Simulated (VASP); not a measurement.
Input of a VASP 6.6.1 run:

INCAR

```
PREC     = Accurate       # precision mode
ENCUT    = 520            # plane-wave cutoff, eV
EDIFF    = 1E-6           # SCF threshold, eV
ISMEAR   = 0              # smearing method
SIGMA    = 0.1            # smearing width, eV
LREAL    = False          # projectors in reciprocal space
LASPH    = True           # aspherical terms in the spheres
NELM     = 80             # most SCF steps
ALGO     = Normal         # electronic algorithm
ISIF     = 2              # what is computed and relaxed
LWAVE    = False          # write WAVECAR
LCHARG   = False          # write CHGCAR
GGA      = PS             # functional
NBANDS   = 12             # bands
```

KPOINTS

```
regular mesh
0
Gamma
  8 8 8
```

Contents of POSCAR:

```
BeC2
1.0
   -1.5568744824      1.5568744824      2.5773090488
    1.5568744824     -1.5568744824      2.5773090488
    1.5568744824      1.5568744824     -2.5773090488
Be C
1 2
Direct
    0.0000000000      0.0000000000      0.0000000000
    0.5978927200      0.5978927200      0.0000000000
    0.4021072800      0.4021072800      0.0000000000
```

Potentials or basis: VASP PAW PBE potentials, release 64 (Be, C).

Command:

```sh
$ cat potpaw_PBE.64/Be/POTCAR potpaw_PBE.64/C/POTCAR > POTCAR
$ mpirun -np 1 vasp_std > vasp.out
```

Q: Estimate the band gap on the k mesh.

A: 1.11 eV, indirect (least direct gap 1.50 eV).

Q: What does it give for the largest force?

A: 43.728 eV/Å.

Stress tensor (GPa, compression positive):
```
  6.03   0.00   0.00
  0.00   6.03   0.00
  0.00   0.00 235.87
```

Caveat: the pressure on the cell as given is tens of GPa; the standard files for N, O and F lose accuracy on very short bonds; the PAW data sets were made with another functional, which shifts forces and pressure a little. A k mesh can miss the band edges.

The PBEsol single point behind this (3 atoms in its input) took 10 s on one MPI rank of Intel Xeon 6975P-C (Granite Rapids). The host was shared with other jobs, which can slow a run.
